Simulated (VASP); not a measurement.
# Be₆₄S₆₃: finite-size correction: vacancy of S, charge 2

Be₆₄S₆₃, defect, 127 atoms in the cell. PBE, charged point defect in a supercell; PAW potentials S, Be (PBE set).

Defect: vacancy of S; Charge (e): 2.

## Input

INCAR.step1:
```
SYSTEM = Be8S7
PREC = Accurate
ENCUT = 390
EDIFF = 1E-7
ISMEAR = 0
SIGMA = 0.05
ALGO = Normal
LREAL = .False.
LASPH = .True.
NELM = 100
LWAVE = .False.
LCHARG = .False.
IBRION = 2
NSW = 30
ISIF = 3
EDIFFG = -0.005
KPAR = 4
```

INCAR.step2:
```
SYSTEM = Be8S7
PREC = Accurate
ENCUT = 370
EDIFF = 1E-8
ISMEAR = 0
SIGMA = 0.05
ALGO = Normal
LREAL = .False.
LASPH = .True.
NELM = 100
LWAVE = .False.
LCHARG = .False.
LEPSILON = .True.
KPAR = 4
```

INCAR.step3:
```
SYSTEM = Be64S63
PREC = Accurate
ENCUT = 390
EDIFF = 1E-6
ISMEAR = 0
SIGMA = 0.05
ALGO = Normal
LREAL = Auto
LASPH = .True.
NELM = 100
LWAVE = .False.
LCHARG = .False.
NCORE = 2
KPAR = 2
```

INCAR.step5, as INCAR.step3 but for:
```
- LWAVE = .False.
+ LWAVE = .True.
+ NELECT = 504.0
```

KPOINTS.step1:
```
k-points
0
Gamma
  8 8 8
```

KPOINTS.step2:
```
k-points
0
Gamma
  9 9 9
```

KPOINTS.step3:
```
Automatic mesh
0
Gamma
  2 2 2
  0 0 0
```

POSCAR.step1:
```
BeS
1.0
    0.0000000000      2.4250000000      2.4250000000
    2.4250000000      0.0000000000      2.4250000000
    2.4250000000      2.4250000000      0.0000000000
S Be
1 1
Direct
    0.2500000000      0.2500000000      0.2500000000
    0.0000000000      0.0000000000      0.0000000000
```

POSCAR.step2:
```
BeS
1.0
    0.0000000000      2.4383557871      2.4383557871
    2.4383557871      0.0000000000      2.4383557871
    2.4383557871      2.4383557871      0.0000000000
S Be
1 1
Direct
    0.2500000000      0.2500000000      0.2500000000
    0.0000000000      0.0000000000      0.0000000000
```

POSCAR.step3:
```
BeS
1.0
    0.0000000000      9.7534231483      9.7534231483
    9.7534231483      0.0000000000      9.7534231483
    9.7534231483      9.7534231483      0.0000000000
S Be
64 64
Direct
    0.0625000000      0.0625000000      0.0625000000
    0.0625000000      0.0625000000      0.3125000000
    0.0625000000      0.0625000000      0.5625000000
    0.0625000000      0.0625000000      0.8125000000
    0.0625000000      0.3125000000      0.0625000000
    0.0625000000      0.3125000000      0.3125000000
    0.0625000000      0.3125000000      0.5625000000
    0.0625000000      0.3125000000      0.8125000000
    0.0625000000      0.5625000000      0.0625000000
    0.0625000000      0.5625000000      0.3125000000
    0.0625000000      0.5625000000      0.5625000000
    0.0625000000      0.5625000000      0.8125000000
    0.0625000000      0.8125000000      0.0625000000
    0.0625000000      0.8125000000      0.3125000000
    0.0625000000      0.8125000000      0.5625000000
    0.0625000000      0.8125000000      0.8125000000
    0.3125000000      0.0625000000      0.0625000000
    0.3125000000      0.0625000000      0.3125000000
    0.3125000000      0.0625000000      0.5625000000
    0.3125000000      0.0625000000      0.8125000000
    0.3125000000      0.3125000000      0.0625000000
    0.3125000000      0.3125000000      0.3125000000
    0.3125000000      0.3125000000      0.5625000000
    0.3125000000      0.3125000000      0.8125000000
    0.3125000000      0.5625000000      0.0625000000
    0.3125000000      0.5625000000      0.3125000000
    0.3125000000      0.5625000000      0.5625000000
    0.3125000000      0.5625000000      0.8125000000
    0.3125000000      0.8125000000      0.0625000000
    0.3125000000      0.8125000000      0.3125000000
    0.3125000000      0.8125000000      0.5625000000
    0.3125000000      0.8125000000      0.8125000000
    0.5625000000      0.0625000000      0.0625000000
    0.5625000000      0.0625000000      0.3125000000
    0.5625000000      0.0625000000      0.5625000000
    0.5625000000      0.0625000000      0.8125000000
    0.5625000000      0.3125000000      0.0625000000
    0.5625000000      0.3125000000      0.3125000000
    0.5625000000      0.3125000000      0.5625000000
    0.5625000000      0.3125000000      0.8125000000
    0.5625000000      0.5625000000      0.0625000000
    0.5625000000      0.5625000000      0.3125000000
    0.5625000000      0.5625000000      0.5625000000
    0.5625000000      0.5625000000      0.8125000000
    0.5625000000      0.8125000000      0.0625000000
    0.5625000000      0.8125000000      0.3125000000
    0.5625000000      0.8125000000      0.5625000000
    0.5625000000      0.8125000000      0.8125000000
    0.8125000000      0.0625000000      0.0625000000
    0.8125000000      0.0625000000      0.3125000000
    0.8125000000      0.0625000000      0.5625000000
    0.8125000000      0.0625000000      0.8125000000
    0.8125000000      0.3125000000      0.0625000000
    0.8125000000      0.3125000000      0.3125000000
    0.8125000000      0.3125000000      0.5625000000
    0.8125000000      0.3125000000      0.8125000000
    0.8125000000      0.5625000000      0.0625000000
    0.8125000000      0.5625000000      0.3125000000
    0.8125000000      0.5625000000      0.5625000000
    0.8125000000      0.5625000000      0.8125000000
    0.8125000000      0.8125000000      0.0625000000
    0.8125000000      0.8125000000      0.3125000000
    0.8125000000      0.8125000000      0.5625000000
    0.8125000000      0.8125000000      0.8125000000
    0.0000000000      0.0000000000      0.0000000000
    0.0000000000      0.0000000000      0.2500000000
    0.0000000000      0.0000000000      0.5000000000
    0.0000000000      0.0000000000      0.7500000000
    0.0000000000      0.2500000000      0.0000000000
    0.0000000000      0.2500000000      0.2500000000
    0.0000000000      0.2500000000      0.5000000000
    0.0000000000      0.2500000000      0.7500000000
    0.0000000000      0.5000000000      0.0000000000
    0.0000000000      0.5000000000      0.2500000000
    0.0000000000      0.5000000000      0.5000000000
    0.0000000000      0.5000000000      0.7500000000
    0.0000000000      0.7500000000      0.0000000000
    0.0000000000      0.7500000000      0.2500000000
    0.0000000000      0.7500000000      0.5000000000
    0.0000000000      0.7500000000      0.7500000000
    0.2500000000      0.0000000000      0.0000000000
    0.2500000000      0.0000000000      0.2500000000
    0.2500000000      0.0000000000      0.5000000000
    0.2500000000      0.0000000000      0.7500000000
    0.2500000000      0.2500000000      0.0000000000
    0.2500000000      0.2500000000      0.2500000000
    0.2500000000      0.2500000000      0.5000000000
    0.2500000000      0.2500000000      0.7500000000
    0.2500000000      0.5000000000      0.0000000000
    0.2500000000      0.5000000000      0.2500000000
    0.2500000000      0.5000000000      0.5000000000
    0.2500000000      0.5000000000      0.7500000000
    0.2500000000      0.7500000000      0.0000000000
    0.2500000000      0.7500000000      0.2500000000
    0.2500000000      0.7500000000      0.5000000000
    0.2500000000      0.7500000000      0.7500000000
    0.5000000000      0.0000000000      0.0000000000
    0.5000000000      0.0000000000      0.2500000000
    0.5000000000      0.0000000000      0.5000000000
    0.5000000000      0.0000000000      0.7500000000
    0.5000000000      0.2500000000      0.0000000000
    0.5000000000      0.2500000000      0.2500000000
    0.5000000000      0.2500000000      0.5000000000
    0.5000000000      0.2500000000      0.7500000000
    0.5000000000      0.5000000000      0.0000000000
    0.5000000000      0.5000000000      0.2500000000
    0.5000000000      0.5000000000      0.5000000000
    0.5000000000      0.5000000000      0.7500000000
    0.5000000000      0.7500000000      0.0000000000
    0.5000000000      0.7500000000      0.2500000000
    0.5000000000      0.7500000000      0.5000000000
    0.5000000000      0.7500000000      0.7500000000
    0.7500000000      0.0000000000      0.0000000000
    0.7500000000      0.0000000000      0.2500000000
    0.7500000000      0.0000000000      0.5000000000
    0.7500000000      0.0000000000      0.7500000000
    0.7500000000      0.2500000000      0.0000000000
    0.7500000000      0.2500000000      0.2500000000
    0.7500000000      0.2500000000      0.5000000000
    0.7500000000      0.2500000000      0.7500000000
    0.7500000000      0.5000000000      0.0000000000
    0.7500000000      0.5000000000      0.2500000000
    0.7500000000      0.5000000000      0.5000000000
    0.7500000000      0.5000000000      0.7500000000
    0.7500000000      0.7500000000      0.0000000000
    0.7500000000      0.7500000000      0.2500000000
    0.7500000000      0.7500000000      0.5000000000
    0.7500000000      0.7500000000      0.7500000000
```

POSCAR.step4:
```
Be64S63
1.0
    0.0000000000      9.7534231483      9.7534231483
    9.7534231483      0.0000000000      9.7534231483
    9.7534231483      9.7534231483      0.0000000000
S Be
63 64
Direct
    0.0625000000      0.0625000000      0.3125000000
    0.0625000000      0.0625000000      0.5625000000
    0.0625000000      0.0625000000      0.8125000000
    0.0625000000      0.3125000000      0.0625000000
    0.0625000000      0.3125000000      0.3125000000
    0.0625000000      0.3125000000      0.5625000000
    0.0625000000      0.3125000000      0.8125000000
    0.0625000000      0.5625000000      0.0625000000
    0.0625000000      0.5625000000      0.3125000000
    0.0625000000      0.5625000000      0.5625000000
    0.0625000000      0.5625000000      0.8125000000
    0.0625000000      0.8125000000      0.0625000000
    0.0625000000      0.8125000000      0.3125000000
    0.0625000000      0.8125000000      0.5625000000
    0.0625000000      0.8125000000      0.8125000000
    0.3125000000      0.0625000000      0.0625000000
    0.3125000000      0.0625000000      0.3125000000
    0.3125000000      0.0625000000      0.5625000000
    0.3125000000      0.0625000000      0.8125000000
    0.3125000000      0.3125000000      0.0625000000
    0.3125000000      0.3125000000      0.3125000000
    0.3125000000      0.3125000000      0.5625000000
    0.3125000000      0.3125000000      0.8125000000
    0.3125000000      0.5625000000      0.0625000000
    0.3125000000      0.5625000000      0.3125000000
    0.3125000000      0.5625000000      0.5625000000
    0.3125000000      0.5625000000      0.8125000000
    0.3125000000      0.8125000000      0.0625000000
    0.3125000000      0.8125000000      0.3125000000
    0.3125000000      0.8125000000      0.5625000000
    0.3125000000      0.8125000000      0.8125000000
    0.5625000000      0.0625000000      0.0625000000
    0.5625000000      0.0625000000      0.3125000000
    0.5625000000      0.0625000000      0.5625000000
    0.5625000000      0.0625000000      0.8125000000
    0.5625000000      0.3125000000      0.0625000000
    0.5625000000      0.3125000000      0.3125000000
    0.5625000000      0.3125000000      0.5625000000
    0.5625000000      0.3125000000      0.8125000000
    0.5625000000      0.5625000000      0.0625000000
    0.5625000000      0.5625000000      0.3125000000
    0.5625000000      0.5625000000      0.5625000000
    0.5625000000      0.5625000000      0.8125000000
    0.5625000000      0.8125000000      0.0625000000
    0.5625000000      0.8125000000      0.3125000000
    0.5625000000      0.8125000000      0.5625000000
    0.5625000000      0.8125000000      0.8125000000
    0.8125000000      0.0625000000      0.0625000000
    0.8125000000      0.0625000000      0.3125000000
    0.8125000000      0.0625000000      0.5625000000
    0.8125000000      0.0625000000      0.8125000000
    0.8125000000      0.3125000000      0.0625000000
    0.8125000000      0.3125000000      0.3125000000
    0.8125000000      0.3125000000      0.5625000000
    0.8125000000      0.3125000000      0.8125000000
    0.8125000000      0.5625000000      0.0625000000
    0.8125000000      0.5625000000      0.3125000000
    0.8125000000      0.5625000000      0.5625000000
    0.8125000000      0.5625000000      0.8125000000
    0.8125000000      0.8125000000      0.0625000000
    0.8125000000      0.8125000000      0.3125000000
    0.8125000000      0.8125000000      0.5625000000
    0.8125000000      0.8125000000      0.8125000000
    0.0000000000      0.0000000000      0.0000000000
    0.0000000000      0.0000000000      0.2500000000
    0.0000000000      0.0000000000      0.5000000000
    0.0000000000      0.0000000000      0.7500000000
    0.0000000000      0.2500000000      0.0000000000
    0.0000000000      0.2500000000      0.2500000000
    0.0000000000      0.2500000000      0.5000000000
    0.0000000000      0.2500000000      0.7500000000
    0.0000000000      0.5000000000      0.0000000000
    0.0000000000      0.5000000000      0.2500000000
    0.0000000000      0.5000000000      0.5000000000
    0.0000000000      0.5000000000      0.7500000000
    0.0000000000      0.7500000000      0.0000000000
    0.0000000000      0.7500000000      0.2500000000
    0.0000000000      0.7500000000      0.5000000000
    0.0000000000      0.7500000000      0.7500000000
    0.2500000000      0.0000000000      0.0000000000
    0.2500000000      0.0000000000      0.2500000000
    0.2500000000      0.0000000000      0.5000000000
    0.2500000000      0.0000000000      0.7500000000
    0.2500000000      0.2500000000      0.0000000000
    0.2500000000      0.2500000000      0.2500000000
    0.2500000000      0.2500000000      0.5000000000
    0.2500000000      0.2500000000      0.7500000000
    0.2500000000      0.5000000000      0.0000000000
    0.2500000000      0.5000000000      0.2500000000
    0.2500000000      0.5000000000      0.5000000000
    0.2500000000      0.5000000000      0.7500000000
    0.2500000000      0.7500000000      0.0000000000
    0.2500000000      0.7500000000      0.2500000000
    0.2500000000      0.7500000000      0.5000000000
    0.2500000000      0.7500000000      0.7500000000
    0.5000000000      0.0000000000      0.0000000000
    0.5000000000      0.0000000000      0.2500000000
    0.5000000000      0.0000000000      0.5000000000
    0.5000000000      0.0000000000      0.7500000000
    0.5000000000      0.2500000000      0.0000000000
    0.5000000000      0.2500000000      0.2500000000
    0.5000000000      0.2500000000      0.5000000000
    0.5000000000      0.2500000000      0.7500000000
    0.5000000000      0.5000000000      0.0000000000
    0.5000000000      0.5000000000      0.2500000000
    0.5000000000      0.5000000000      0.5000000000
    0.5000000000      0.5000000000      0.7500000000
    0.5000000000      0.7500000000      0.0000000000
    0.5000000000      0.7500000000      0.2500000000
    0.5000000000      0.7500000000      0.5000000000
    0.5000000000      0.7500000000      0.7500000000
    0.7500000000      0.0000000000      0.0000000000
    0.7500000000      0.0000000000      0.2500000000
    0.7500000000      0.0000000000      0.5000000000
    0.7500000000      0.0000000000      0.7500000000
    0.7500000000      0.2500000000      0.0000000000
    0.7500000000      0.2500000000      0.2500000000
    0.7500000000      0.2500000000      0.5000000000
    0.7500000000      0.2500000000      0.7500000000
    0.7500000000      0.5000000000      0.0000000000
    0.7500000000      0.5000000000      0.2500000000
    0.7500000000      0.5000000000      0.5000000000
    0.7500000000      0.5000000000      0.7500000000
    0.7500000000      0.7500000000      0.0000000000
    0.7500000000      0.7500000000      0.2500000000
    0.7500000000      0.7500000000      0.5000000000
    0.7500000000      0.7500000000      0.7500000000
```

Commands (each step's output is kept before the next begins):
```
cat potpaw_PBE.64/S/POTCAR potpaw_PBE.64/Be/POTCAR > POTCAR
cp INCAR.step1 INCAR
cp KPOINTS.step1 KPOINTS
cp POSCAR.step1 POSCAR
mpirun -np 4 vasp_std > vasp.out
rm WAVECAR CHG
cp INCAR.step2 INCAR
cp KPOINTS.step2 KPOINTS
cp POSCAR.step2 POSCAR
mpirun -np 4 vasp_std > vasp.out
rm WAVECAR CHG
cp INCAR.step3 INCAR
cp KPOINTS.step3 KPOINTS
cp POSCAR.step3 POSCAR
mpirun -np 4 vasp_std > vasp.out
rm WAVECAR CHG
cp POSCAR.step4 POSCAR
mpirun -np 4 vasp_std > vasp.out
rm WAVECAR CHG
cp INCAR.step5 INCAR
mpirun -np 4 vasp_std > vasp.out
```

## Result

- Level over the valence top, corrected by a screened point charge and aligned potentials (eV): 0.11
- Uncorrected level (eV): 0.60
- Point-charge term (eV): 1.284
- Alignment term (eV): -0.301
- Cube root of the cell's volume (Å): 12.29

Level of the charged state (eV over the valence top):

| Treatment | eV |
|---|---|
| none | 0.60 |
| point charge in the crystal's dielectric | -0.04 |
| and potentials aligned far from the defect | 0.11 |

Supercell on the primitive cell's vectors: (4 0 0), (0 4 0), (0 0 4).

Limits: the charge sits at a band edge and not on the defect in this cell, so the corrections, made for a bound charge, don't hold; the atoms stay at their places in the host, so the level is that of the unrelaxed defect; PBE's gap of the host is below the measured one, so levels near the band edges can shift or sink into the bands.

VASP 6.6.1 took 6849 s on 4 cores (Intel Xeon Platinum 8259CL @ 2.50GHz (Skylake/Cascade Lake)), a shared host.
